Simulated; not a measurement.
**What a change of settings does to a run on TiSb**

The structure comes from a relaxation in the same program, started in the zincblende type, and has space group F-43m. Whether it is a known phase or the ground state wasn't checked.

First run: DFT, r2SCAN, PAW with the program's default frozen-core files, scalar-relativistic.

Command: `dft run input.yaml --threads 1 --pin off --max-ram 2048MiB --backend cpu --events-out ev --progress --plain --runs-dir out` The run took about 11 s on 1 thread of a shared machine.

```yaml
crystal:
  lattice:
    - [0.0, 3.1314964352, 3.1314964352]
    - [3.1314964352, 0.0, 3.1314964352]
    - [3.1314964352, 3.1314964352, 0.0]
  atoms:
    - { symbol: Ti, position: [0.0, 0.0, 0.0] }
    - { symbol: Sb, position: [0.25, 0.25, 0.25] }
kpoints:
  mp_grid: { grid: [9, 9, 9] }
  band_path:
    path:
      - [0.0, 0.0, 0.0]
      - [-0.5, -0.5, 0.0]
      - [-0.375, -0.375, 0.25]
      - [-0.375, 0.0, 0.375]
      - [0.0, 0.0, 0.0]
      - [0.0, 0.0, 0.5]
      - [-0.5, -0.25, 0.25]
      - [-0.5, -0.5, 0.0]
    npoints: 5
scf:
  occupations: { method: fermi_dirac, width: 0.05 }
hamiltonian:
  xc: r2scan
  pseudopotentials: { kind: paw }
output:
  forces: true
  stress: true
  eigenvalues: true
  efg: { contact_densities: true }
```

Result: converged; pressure -0.64 GPa; 8 SCF iterations.

Spin polarisation is left out, and whether a magnetic state lies lower isn't shown here.

No spin–orbit coupling, which matters for the heavy atoms here.

The input is then changed:

```diff
@@ -21,8 +21,8 @@
     npoints: 5
 scf:
-  occupations: { method: fermi_dirac, width: 0.05 }
+  occupations: { method: tetrahedron_uncorrected }
 hamiltonian:
   xc: r2scan
-  pseudopotentials: { kind: paw }
+  pseudopotentials: { kind: paw, source: jth }
 output:
   forces: true
```

Problem. What does the second run give?

Solution. It converged; pressure -0.55 GPa; 9 SCF iterations.
